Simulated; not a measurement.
**Structure optimisation: platinum, hcp**

Method: DFT, r2SCAN, plane waves (500 eV) with PAW, scalar-relativistic. (PAW data from PBE, frozen cores regenerated.)

k-point mesh 13×13×7, Fermi-Dirac smearing 0.1 eV, no spin polarisation. Cell and atoms relax.

Starting structure:

```
Pt
1.0
     2.77405    0.00000    0.00000
    -1.38702    2.40239    0.00000
     0.00000    0.00000    4.53002
Pt
2
Direct
  0.33333 0.66667 0.25000
  0.66667 0.33333 0.75000
```

The pressure at the start is 5.7 GPa. By how much does the volume change?

From 15.09 to 15.42 Å³ per atom, 2.2 %. The final cell has a = 2.739 Å, c = 4.746 Å (c/a = 1.732).

How much energy does the relaxation gain?

24.6 meV per atom.

Path of the relaxation (the plane waves are chosen anew near the end, which can shift the energy a little):

| step | E − E(final) (meV/atom) | V (Å³/atom) | P (GPa) | max force (eV/Å) |
| --- | --- | --- | --- | --- |
| 0 | 24.57 | 15.095 | 5.71 | 0.000 |
| 1 | 14.94 | 15.916 | -7.93 | 0.000 |
| 2 | 2.56 | 15.546 | -2.36 | 0.000 |
| 3 | 0.27 | 15.399 | 0.28 | 0.000 |
| 4 | 0.18 | 15.420 | -0.01 | 0.000 |
| 5 | 0.00 | 15.420 | 0.00 | 0.000 |

Time and hardware: the r2SCAN relaxation behind this (2 atoms in its input) needed 53 s on one thread of Intel Xeon Platinum 8259CL (Skylake/Cascade Lake). The command was `dft run input.yaml --threads 1 --pin off --max-ram 3584MiB --backend cpu --events-out ev --progress --plain --runs-dir out`. The host was shared, so the time is rough. The program was a development build.
